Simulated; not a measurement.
**LuI3 (ReO3 type): other levels of theory at one geometry**

An exercise on one series of results from a longer session: the logs are not shown, and one member is left open.

Computed with an electronic-structure code (DFT at several levels, plane waves, PAW, unless a step's input says otherwise).

1 further run of the same task is left out (it didn't finish). Runs told in other sessions of the task aren't counted.

**Starting point**

Symmetry: Pm-3m, No. 221, cubic system. The conventional cell has a = 5.940 Å, b = 5.940 Å, c = 5.940 Å, α = 90.00°, β = 90.00°, γ = 90.00°. Around Lu (site symmetry m-3m) lie 6 I at 2.97 Å. I (site symmetry 4/mmm) is surrounded by 2 Lu at 2.97 Å.

Structure file:

```
Lu I
1.0
     5.94038    0.00000    0.00000
     0.00000    5.94038    0.00000
     0.00000    0.00000    5.94038
Lu I
1 3
Direct
  0.00000 0.00000 0.00000
  0.50000 0.00000 0.00000
  0.00000 0.00000 0.50000
  0.00000 0.50000 0.00000
```

This cell comes from an earlier session at PBE: 52.406 Å³/atom at 0.02 GPa, on a 6×6×6 mesh, mesh gap 2.29 eV.

Levels to run: PBE+SOC; r²SCAN; PBEsol; LDA; HSE06. Hardware: 2 threads of Arm Neoverse V1, shared host.

Set-up of the first run:

File input.yaml:

```yaml
crystal:
  lattice:
    - [5.9403827561, 0.0, 0.0]
    - [0.0, 5.9403827561, 0.0]
    - [0.0, 0.0, 5.9403827561]
  atoms:
    - { symbol: Lu, position: [0.0, 0.0, 0.0] }
    - { symbol: I, position: [0.5, 0.0, 0.0] }
    - { symbol: I, position: [0.0, 0.0, 0.5] }
    - { symbol: I, position: [0.0, 0.5, 0.0] }
basis:
  ecutwfc: 420
  ecutrho_ratio: 4
kpoints:
  mp_grid: { grid: [6, 6, 6] }
hamiltonian:
  xc: pbe
scf:
  occupations: { method: gaussian, width: 0.05 }
output:
  forces: true
  stress: true
  eigenvalues: true
  populations: true
  hubbard: { sites: [{ species: Lu, l: f }] }
  dos: { projected: true, de: 0.02 }
  write_density: true
  write_potential: true
  elf: true
  volumetric_format: npy
magnetization:
  noncollinear: true
  spin_orbit: true
```

Run with:

```sh
$ dft run input.yaml --threads 2 --pin off --max-ram 2662MiB --backend cpu --events-out ev --progress --plain --runs-dir out
```

Among the steps run: PBE+SOC; r²SCAN; PBEsol; LDA; HSE06.

One of the session's tables, all rows but one given; the rest of the session is left out.

| level | gap on the mesh (eV) | pressure (GPa) |
| --- | --- | --- |
| PBE | 2.29 | 0.0 |
| LDA | 2.13 | -2.1 |
| PBEsol | 2.22 | -1.2 |
| PBE+SOC | 2.03 | 0.0 |
| r²SCAN | ? | ? |
| HSE06 | 3.23 | -0.2 |

**Question.** Estimate the row for r²SCAN.

The run gave: gap on the mesh (eV): 2.67; pressure (GPa): -0.3. In the column «gap on the mesh (eV)» it lies between PBE (2.29) and HSE06 (3.23).

The pressure runs from -2.1 GPa (LDA) to 0.0 GPa (PBE); a negative pressure means that level wants a smaller cell, a positive one a larger cell. The gap is widest with HSE06 (3.23 eV) and narrowest with PBE+SOC (2.03 eV). Total energies of different levels have different zeros and can't be compared.

Limits of these values: Warnings in the runs' records: xc potential rough in thin density, stress scf threshold loose, stress exchange threshold loose.

Wall time of the runs with 4 atoms in the input: LDA single point, 9 s; PBEsol single point, 9.2 s; r2SCAN single point, 21 s; PBE single point, 48 s; PBE single point with spin-orbit coupling, 95 s; HSE06 single point, 2.2 min. They ran on 2 threads of Arm Neoverse V1. The times give a sense of scale, and aren't a controlled comparison. The machines were shared with other jobs. The program was a development build.
